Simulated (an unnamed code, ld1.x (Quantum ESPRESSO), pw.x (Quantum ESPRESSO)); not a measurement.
## Ca (Z = 20): does the PAW potential hold in the solid?

```json
{
 "Element": "calcium (Ca)",
 "Generator": "ld1.x (Quantum ESPRESSO) 7.5",
 "Type": "PAW",
 "Functional": "LDA (PW92)",
 "Relativity": "scalar-relativistic",
 "Frozen core": "[Ne]",
 "Valence charge": "10",
 "Reference configuration": "3s2 3p6 3d0 4s2 4p0",
 "Partial waves": "3s (bound): rcut 2.25, rcutus 2.50 bohr; 4s (bound): rcut 2.25, rcutus 2.50 bohr; 3p (bound): rcut 1.75, rcutus 2.00 bohr; 4p (bound, empty): rcut 1.75, rcutus 2.00 bohr; 3d (bound, empty): rcut 3.20, rcutus 3.70 bohr; 3d channel at 4.6 Ry: rcut 3.20, rcutus 3.70 bohr",
 "Local potential": "all-electron potential smoothed inside 2.65 bohr (lloc = -2)",
 "Core correction": "Bessel-smoothed model core inside 1.95 bohr",
 "Augmentation charge": "PSQ, inside the norm-conserving radii"
}
```

Crystal test: bcc Ca in pw.x 7.5, no spin, 11³ k-points, Fermi–Dirac smearing 0.01 Ry, cutoffs 45/360 Ry. The reference is all-electron LAPW (unnamed code) with the same functional, mesh and smearing; V0 and B0 come from Birch–Murnaghan fits to the pressures at five volumes. Errors are pseudo minus all-electron; Δ is the rms difference of the E(V) curves that follow from these fits, minima aligned, over ±6 % about the mean V0. Mesh and smearing are coarse, so the numbers serve the comparison and aren't converged zero-temperature values; the lattice is a test structure that the element need not adopt.

All-electron: a0 = 4.232 Å (V0 = 37.90 Å³/atom), B0 = 18.9 GPa.

**Question.** How far does the potential miss the all-electron equation of state?

**Answer.** mean pressure error (GPa): +7.29. The pressure does not cross zero within the volumes sampled, so no fit is given. The largest radius (3.70 bohr) exceeds half the bond length (3.46 bohr), so the spheres overlap, which is one possible source of error among others. This is a poor potential for the solid. Atomic configuration tests: test run stopped at test 4 of 9 (negative rho).

```
V (Å³/atom)  P all-electron (GPa)  P pseudo (GPa)
     36.022                  1.04            9.72
     36.970                  0.49            8.39
     37.918                 -0.01            7.21
     38.866                 -0.46            6.14
     39.814                 -0.86            5.19
```

**Question.** At the middle volume, how do free energy and pressure move when the wave cutoff is lowered (ecutrho held at 360 Ry)?

**Answer.**

```csv
cutoff (Ry),shift of F (meV/atom),shift of P (GPa)
20,+224.8,-1.29
27,+56.5,-0.97
36,+2.7,+0.01
```

The run at the middle volume (56 k-points, 15 iterations) took about 26 s on one core of a shared host (Neoverse-V1, 32 threads, 247 GiB, load 44).
